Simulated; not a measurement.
input.yaml

```yaml
crystal:
  lattice:
    - [3.6161250187, 0.0, 0.0]
    - [-1.8080625094, 3.1316561295, 0.0]
    - [0.0, 0.0, 5.8111052209]
  atoms:
    - { symbol: Ho, position: [0.3333333333, 0.6666666667, 0.25], spin: 4.21, spin_axis: [0, 0, 1] }
    - { symbol: Ho, position: [0.6666666667, 0.3333333333, 0.75], spin: 4.21, spin_axis: [0, 0, 1] }
hamiltonian:
  xc: r2scan
  pseudopotentials:
    kind: paw_fr
    paw:
      Ho: "pseudopotentials/Ho.paw"
basis:
  ecutwfc: 500
  fft_grid_basis: typed
kpoints:
  mp_grid: { grid: [10, 10, 6], shift: [0, 0, 0] }
magnetization:
  noncollinear: true
  spin_orbit: true
scf:
  occupations: { method: fermi_dirac, width: 0.05 }
```

Output

```
band count auto-derived: 60, from the close of a first SCF at 52 (N_el = 42.0; filled up to band 42; 52 by the electrons, moments and atoms)
Engine: dft, x86_64-unknown-linux-gnu
Pseudopotentials: kind: paw_fr
Pseudopotential: Ho, paw_fr, valence charge 21, recommended cutoff 500 eV (meta_gga) 
Functional definition: r2SCAN
  parameter k0 = 0.174
  parameter k1 = 0.065
  parameter a1 = 4.9479
  exchange = r2scan_x(k0 = k0, k1 = k1, a1 = a1)
  correlation = r2scan_c
Crystal: 2 atoms, lattice volume = 65.808 Å³
Basis set: ecut = 500 eV, 1701 PW (Γ), exchange–correlation on 108×108×180 points (64 copies of the dense FFT grid, shifted against one another)
Bands: 52, of which v1, the nominal top of the filled ones, is band 42 counted from 1 (41 counted from 0)
Symmetry: 12 space group operations + 12 with time reversal
Magnetic group: BNS 194.270 (UNI 1500), of the structure as read, at distance tolerance 4.0e-5 Å
k-points: 56 of 600 (time reversal used)
Projection manifold: j_resolved (fully-relativistic pseudo-atomic orbitals)
Non-local potential: Ho, projectors of the file, l = 0: 3, l = 1: 4, l = 2: 4, l = 3: 6
PAW form: soft (Blöchl's): semilocal exchange-correlation on the pseudo side does not see the compensation charge
PAW frozen core: Ho, regenerated for the run's functional (the file was generated under x = pbe(κ = 0.804, μ = 0.2195149727645171), c = pbe(β = 0.06672455060314922))
PAW one-centre angular grid: Ho, 2702 points (default); XC on 224 Gauss nodes
Initial density: superposition of atomic densities (chi_scale 0.1, normalization cell)
Starting moments: Σ|m| = 8.42 μB on 2 of 2 sites
Initial wavefunctions: pseudopotential atomic-orbital guess
Functional: x = r2scan, c = r2scan; τ floored in thin density (d = 2e-4 eV/Å³)
SCF iter   1: F=—  HF=-22616.725569 eV  |F-HF|=—  |Δ(HF+E_count)|=         —  Δρ=2.92e-1  dr2=1.11e1  dr2_τ=1.45e-1  dr2_m=1.29e1  ethr=3.10e-3  |M|=9.47e0 ∫|m|=9.47e0 μB  |m|>n=0.0e0 m-floor=0.0e0 τ_xc=2.4e-31  β_m=1.00  ⟨swp⟩=6.6  Hψ=14094  notcnv=0
spin=Noncollinear: Kerker preconditioning applied to the charge; magnetization (m_x, m_y, m_z) channels mix plain (no charge-response kernel on spin).
SCF iter   2: F=—  HF=-22615.928497 eV  |F-HF|=—  |Δ(HF+E_count)|=   7.97e-1  Δρ=3.50e-1  dr2=4.99e1  dr2_τ=9.36e-2  dr2_m=1.85e1  ethr=3.10e-3  |M|=4.39e0 ∫|m|=4.46e0 μB  |m|>n=0.0e0 m-floor=0.0e0 τ_xc=7.3e-3  β_m=1.00  ⟨swp⟩=4.0  Hψ=9670  notcnv=0  κ⁻¹=1.0e0(r=1)
SCF iter   3: F=—  HF=-22618.257323 eV  |F-HF|=—  |Δ(HF+E_count)|=    2.33e0  Δρ=3.26e-1  dr2=3.05e0  dr2_τ=5.82e0  dr2_m=1.60e1  ethr=3.10e-3  |M|=7.85e0 ∫|m|=7.86e0 μB  |m|>n=0.0e0 m-floor=0.0e0 τ_xc=1.2e-2  β_m=1.00  ⟨swp⟩=5.0  Hψ=8788  notcnv=0  defer=17  κ⁻¹=6.1e-5(r=2)
...
SCF 2 converged in 2 iterations: F = -22621.297029 eV  dr2 = 1.42e-8
SCF converged after 26 iterations (24 of them on 52 bands)
Stability not checked: this state was not tested for a lower state beside it, because the mixer in use, unlike msr1, does not test its closes by its own steps (another_mixer; see scf.mixing.algorithm and scf.lower_state_search)
Magnetization: |M| = 8.3987 μB,  M = (-0.0000, -0.0000, +8.3987) μB
Absolute magnetization: 8.4660 μB (∫|m|, with the PAW one-centre terms)
  site 0: m = (+0.0000, -0.0000, +3.9473) μB, |m| = 3.9473 μB  (R = 1.48 Å)
  site 1: m = (+0.0000, -0.0000, +3.9473) μB, |m| = 3.9473 μB  (R = 1.48 Å)
Free energy (F): -22621.297029 eV
Harris-Foulkes:  -22621.297029 eV  (|F-HF|=7.28e-11)
Internal energy: -22621.221843 eV  (E = F + TS)
E sigma→0 (E₀):  -22621.259436 eV
Entropy (-TS):   -0.075186 eV (-37.593 meV/atom)
Fermi energy:    11.808315 eV
--- Per-component energies (eV) ---
  E_band       = -52.209953
  E_kinetic    = 738.030565
  E_local      = -7869.609015  (includes V_loc(G=0)·N_el)
  E_nonlocal   = 1242.690383
  E_hartree    = 3355.091366
  E_xc         = -373.146413
  E_vxc        = -495.483963  (∫ρ·V_xc dr)
  E_paw        = -13992.117247  (= ΣΔE_a)
  E_vpaw       = -406.039253  (= ΣTr[D̂ρ^β])
  E_aug_tail   = 0.000042  (compensation charges beyond the density's cutoff)
  E_vtau       = 28.009753  (kinetic-family band-sum trace: ∫τ·v_τ [+ j·A + Jᵃ·Aᵃ] dr)
  E_ewald      = -5723.286409
  E_core_change = 1.124885  (= ΣΔE_core)
  E_smearing   = -0.075186  (= −TS)
  E_closure    = -0.000000  (closes the sum)
  Σ components = -22621.297029   (vs F -22621.297029, Δ=0.00e0)
--- Band table (eV; the first three rows and the last of 56) ---
  k-point 0: bands = ["-38.3672", "-38.3214", "-36.3773", "-36.3268", "-15.9039", "-15.7674", "-15.5779", "-15.3257", "-10.9297", "-10.8331", "-10.7837", "-10.4754", "-10.3674", "-9.9026", "-9.5444", "-9.4434", "6.1781", "7.1558", "7.3479", "7.3910", "7.6780", "7.7257", "7.8117", "7.8164", "8.2299", "8.2514", "8.6677", "8.7577", "8.8049", "8.8283", "9.0977", "9.2037", "9.4805", "10.1452", "10.2268", "10.5833", "10.6233", "10.6837", "11.2585", "11.2975", "11.7981", "11.8423", "12.3004", "13.1345", "13.5047", "13.5731", "13.7573", "13.8162", "13.9270", "14.1401", "14.1705", "14.4106", "14.4161", "14.5689", "14.7821", "14.8437", "14.9501", "14.9813", "15.3741", "15.4251"]
  k-point 1: bands = ["-38.3642", "-38.3244", "-36.3740", "-36.3302", "-15.8946", "-15.7764", "-15.5609", "-15.3425", "-10.9233", "-10.8397", "-10.7584", "-10.4398", "-10.3981", "-9.9440", "-9.5377", "-9.4502", "6.3720", "7.3498", "7.3506", "7.3879", "7.6808", "7.7219", "7.8120", "7.8163", "8.2327", "8.2516", "8.6706", "8.7433", "8.8074", "8.8280", "9.0400", "9.2059", "9.3501", "10.1479", "10.2159", "10.3510", "10.6273", "10.6493", "11.2623", "11.2966", "11.8023", "11.8414", "12.2371", "13.1582", "13.5127", "13.5762", "13.7666", "13.8300", "13.8563", "13.9147", "14.0662", "14.4112", "14.4156", "14.4284", "14.6771", "14.6786", "14.8095", "14.8563", "15.3039", "15.5591"]
  k-point 2: bands = ["-38.3558", "-38.3329", "-36.3648", "-36.3395", "-15.8693", "-15.8011", "-15.5145", "-15.3884", "-10.9057", "-10.8574", "-10.6874", "-10.4797", "-10.3406", "-10.0547", "-9.5193", "-9.4688", "6.9204", "7.3582", "7.3798", "7.6885", "7.7121", "7.8122", "7.8162", "7.9013", "8.2394", "8.2507", "8.5431", "8.6800", "8.7313", "8.8138", "8.8262", "9.2113", "9.2337", "9.6271", "10.1563", "10.1936", "10.6368", "10.6491", "11.2723", "11.2927", "11.8135", "11.8369", "12.3176", "13.3402", "13.3637", "13.5369", "13.5985", "13.7897", "13.8021", "13.8482", "13.9762", "14.1386", "14.3498", "14.3633", "14.4138", "14.4204", "14.5773", "14.7517", "14.9791", "15.1761"]
  k-point 55: bands = ["-38.3152", "-38.3152", "-36.3201", "-36.3201", "-15.9857", "-15.9694", "-15.5220", "-15.5141", "-11.2755", "-11.2135", "-10.6940", "-10.6637", "-10.2861", "-10.2109", "-9.8650", "-9.7635", "7.3378", "7.3420", "7.6660", "7.6713", "7.7346", "7.7380", "8.2337", "8.2513", "8.7544", "8.7558", "8.8042", "8.8287", "9.3063", "9.3119", "10.2410", "10.2425", "10.7737", "10.7812", "10.9808", "11.0322", "11.1007", "11.1881", "11.4553", "11.5134", "11.6441", "11.7353", "11.8272", "11.9952", "12.0346", "12.0543", "12.5904", "12.6321", "13.3938", "13.4230", "13.5801", "13.6161", "13.6754", "13.8446", "14.1830", "14.1887", "15.0950", "15.2550", "15.7581", "15.8733"]
```

With an open f shell the SCF can settle in more than one state.

Run time: the run behind this (2 atoms in its input) needed 1.7 min (wall time) on 4 threads (processor not recorded). The program was a development build.
